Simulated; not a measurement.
A crystal relaxed with r2SCAN has space group P-4m2 (No. 115) and a = 2.989 Å, c = 4.274 Å.

```csv
atom,site,x,y,z
N,1a,0.0000,0.0000,0.0000
Xx,2g,0.0000,0.5000,0.8014
As,1c,0.5000,0.5000,0.5000
```

With r2SCAN the gap is 0.17 eV and direct, at Γ. With HSE06 the gap is 0.76 eV and direct, at Γ. Meshes: r2SCAN 8×8×6, HSE06 6×6×4.

Question: Which element is Xx?
A. B
B. Ga
C. Tl
D. In

Answer: A. Xx is B: an ordered 4-atom cell of B2AsN on the zincblende lattice (P-4m2). N has 4 B at 1.72 Å; B has 2 N at 1.72 Å and 2 As at 1.97 Å; As has 4 B at 1.97 Å.

Note: simulated data, non-magnetic, for a generated structure that need not be the stable one.

Spin-orbit coupling is left out.

The meshes of the hybrids are coarse, so their gaps aren't converged to the digits shown.

Run times: 5 timed runs behind this (inputs of 4 atoms) needed 2.8 to 39 s of wall time each (median 12 s), on 2 threads (processor not recorded). The program was a development build.
